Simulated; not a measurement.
The cell below belongs to a search over invented structures; it isn't taken from experiment.

Input and command of a plane-wave DFT calculation:

```yaml
crystal:
  lattice:
    - [-2.4805805545, 2.4805805545, 5.0472896949]
    - [2.4805805545, -2.4805805545, 5.0472896949]
    - [2.4805805545, 2.4805805545, -5.0472896949]
  atoms:
    - { symbol: Ga, position: [0.25, 0.75, 0.5] }
    - { symbol: Ga, position: [0.75, 0.25, 0.5] }
    - { symbol: Ga, position: [0.5, 0.5, 0.0] }
    - { symbol: Pt, position: [0.0, 0.0, 0.0] }
    - { symbol: Pt, position: [0.7381855261, 0.7381855261, 0.0] }
    - { symbol: Pt, position: [0.2618144739, 0.2618144739, 0.0] }
basis:
  ecutwfc: 420
kpoints:
  mp_grid: { grid: [6, 6, 6] }
hamiltonian:
  xc: pbe
scf:
  occupations: { method: gaussian, width: 0.1 }
  lower_state_search: "off"
output:
  forces: true
  stress: true
  eigenvalues: true
relax:
  adjacent_minimum: "off"
  f_tol: 0.04
  max_steps: 70
  cell: { stress_tol: 0.4 }
```

```bash
dft run input.yaml --threads 1 --pin off --max-ram 2560MiB --backend cpu --events-out ev --progress --plain --runs-dir out
```

Processor: Intel(R) Xeon(R) Processor @ 2.50GHz (Skylake/Cascade Lake), 1 thread, on a host shared with other jobs.

Q: Estimate time, memory and problem size.

A: About 97 s, peak memory 0.54 GiB. It solves 56 bands at 30 k points (after reduction by symmetry) with about 2461 plane waves (on the last cell), in 17 SCF iterations over 3 ionic steps.
